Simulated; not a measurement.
Theory: DFT PBE, scalar-relativistic, plane waves, PAW. Settings: cutoff 420 eV, Γ-centred meshes spaced at most about 0.3 Å⁻¹, and about 0.25 Å⁻¹ or finer for metals (2π included), Gaussian smearing. No spin polarisation.

All energies are static (0 K, no zero-point motion).

Compare these two cells of SnBi5O2, each relaxed at this level.

A.

```
CELL_PARAMETERS angstrom
5.52483 0.00000 0.00000
-2.76241 4.78464 0.00000
0.00000 0.00000 7.99920
ATOMIC_POSITIONS crystal
Sn 0.00000 0.00000 0.50000
Bi 0.33333 0.66667 0.22396
Bi 0.33333 0.66667 0.77604
Bi 0.66667 0.33333 0.77604
Bi 0.66667 0.33333 0.22396
Bi 0.00000 0.00000 0.00000
O 0.33333 0.66667 0.50000
O 0.66667 0.33333 0.50000
```

B.

```
CELL_PARAMETERS angstrom
5.51690 0.00000 0.00000
-2.75845 4.77778 0.00000
0.00000 0.00000 7.92377
ATOMIC_POSITIONS crystal
Sn 0.00000 0.00000 0.50000
Bi 0.33333 0.66667 0.72209
Bi 0.66667 0.33333 0.72209
Bi 0.66667 0.33333 0.27791
Bi 0.33333 0.66667 0.27791
Bi 0.00000 0.00000 0.00000
O 0.33333 0.66667 0.00000
O 0.66667 0.33333 0.00000
```

Question: Which arrangement of the elements on these sites is preferred, and by what margin?

Answer: A is lower, by 48 meV/atom. The two share one framework of sites and differ in which element sits where. A has space group P6/mmm (No. 191), 26.4 Å³/atom and no gap on its mesh; B has space group P6/mmm (No. 191), 26.1 Å³/atom and no gap. Counting Bi or Sn atoms around O (for each partner element, those within 1.25 times its shortest distance or 1.15 times the sum of covalent radii, where it is the nearest in units of that sum or under 1.3), A and B both have O 2. In A, Sn is surrounded by 6 O at 3.19 Å and 14 Bi at 3.88–4.00 Å; Bi on a site of symmetry 3m has 1 O at 2.21 Å, 3 Bi at 3.19 Å and 4 Bi at 3.58–3.66 Å; O has 2 Bi at 2.21 Å, 3 O at 3.19 Å and 3 Sn at 3.19 Å; 1 more site not described. In B, Sn has 12 Bi at 3.64 Å and 2 Bi at 3.96 Å; around Bi on a site of symmetry 3m lie 1 O at 2.20 Å, 3 Bi at 3.19 Å, 1 Bi at 3.52 Å and 3 Sn at 3.64 Å; around O lie 2 Bi at 2.20 Å, 3 Bi at 3.19 Å and 3 O at 3.19 Å; 1 more site not described. Both come from invented guesses. The lowest form computed isn't among them: it has space group C2/m (No. 12), 26.6 Å³/atom and lies 0.39 eV/atom below the best shown.

These runs have no spin–orbit coupling, which can matter for Bi. In P6/mmm at 26.4 Å³/atom, P6/mmm at 26.1 Å³/atom an odd number of electrons in the primitive cell allows no gap without spin; a larger cell or a magnetic state could open one.
